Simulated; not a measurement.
Computed with DFT PBE, scalar-relativistic, plane waves, PAW. Settings: cutoff 420 eV, Γ-centred meshes spaced at most about 0.3 Å⁻¹, and about 0.25 Å⁻¹ or finer for metals (2π included), Gaussian smearing. No spin polarisation.

Each guess is relaxed in cell and atoms at zero pressure, on a coarse mesh first where it starts far from rest and then on a converged one. The steps can't lower the symmetry of the start, but it can rise. Energies are static (0 K, no zero-point motion).

Two unrelaxed guesses for Sc₃BN₂:

Guess 1.

```
Sc B N
1.0
     4.93305    0.00000    0.00000
    -2.46653    4.27215    0.00000
     0.00000    0.00000    4.12794
Sc B N
3 1 2
Direct
  0.50000 0.00000 0.00000
  0.00000 0.50000 0.00000
  0.50000 0.50000 0.00000
  0.00000 0.00000 0.00000
  0.00000 0.00000 0.33907
  0.00000 0.00000 0.66093
```

Guess 2.

```
Sc B N
1.0
     4.01971    0.00000    0.00000
    -2.00985    3.48117    0.00000
     0.00000    0.00000    5.72179
Sc B N
3 1 2
Direct
  0.33333 0.66667 0.76005
  0.66667 0.33333 0.76005
  0.00000 0.00000 0.88351
  0.00000 0.00000 0.20793
  0.33333 0.66667 0.31886
  0.66667 0.33333 0.31886
```

**Question.** Which guess leads to the lower structure, and by how much?

**Answer.** Guess 2 ends lower, by 0.83 eV/atom. Guess 1: P6/mmm at 14.5 Å³/atom → P6/mmm at 19.7 Å³/atom; Guess 2: P6mm at 13.3 Å³/atom → P6/mmm at 13.1 Å³/atom. Counting B or N atoms around Sc (for each partner element, those within 1.25 times its shortest distance or 1.15 times the sum of covalent radii, where it is the nearest in units of that sum or under 1.3; a plus sign parts groups by distance over the sum of covalent radii; a slash parts the counts of unlike sites), the end of guess 1 has Sc 2 and the end of guess 2 has Sc 2+3/2+6. The end of guess 1 holds N–N pairs (shortest 1.24 Å); in the end of guess 2 the shortest N–N distance is 2.64 Å. End of guess 1. Conventional cell: a = 5.943 Å, c = 3.871 Å. Sc is surrounded by 4 Sc at 2.97 Å, 2 B at 2.97 Å, 4 N at 3.25 Å, 2 Sc at 3.87 Å and 4 N at 3.92 Å; B is surrounded by 2 N at 1.32 Å, 2 N at 2.55 Å and 6 Sc at 2.97 Å; around N lie 1 N at 1.24 Å, 1 B at 1.32 Å, 1 B at 2.55 Å, 1 N at 2.63 Å, 6 Sc at 3.25 Å, 2 N at 3.87 Å and 6 Sc at 3.92 Å. End of guess 2. Conventional cell: a = 4.576 Å, c = 4.336 Å. Sc on a site of symmetry -6m2 is surrounded by 2 N at 2.17 Å, 3 Sc at 2.64 Å and 3 B at 2.64 Å; B is surrounded by 2 Sc at 2.17 Å and 6 Sc at 2.64 Å; N has 2 Sc at 2.17 Å, 3 N at 2.64 Å and 3 Sc at 2.64 Å; 1 more site not described.

Ends held by symmetry can be saddle points. Neither end is the lowest form computed: that has space group P6/mmm (No. 191) and lies 0.53 eV/atom below the better end. Some candidate types were left out of the draw beforehand, so a known form may be missing.
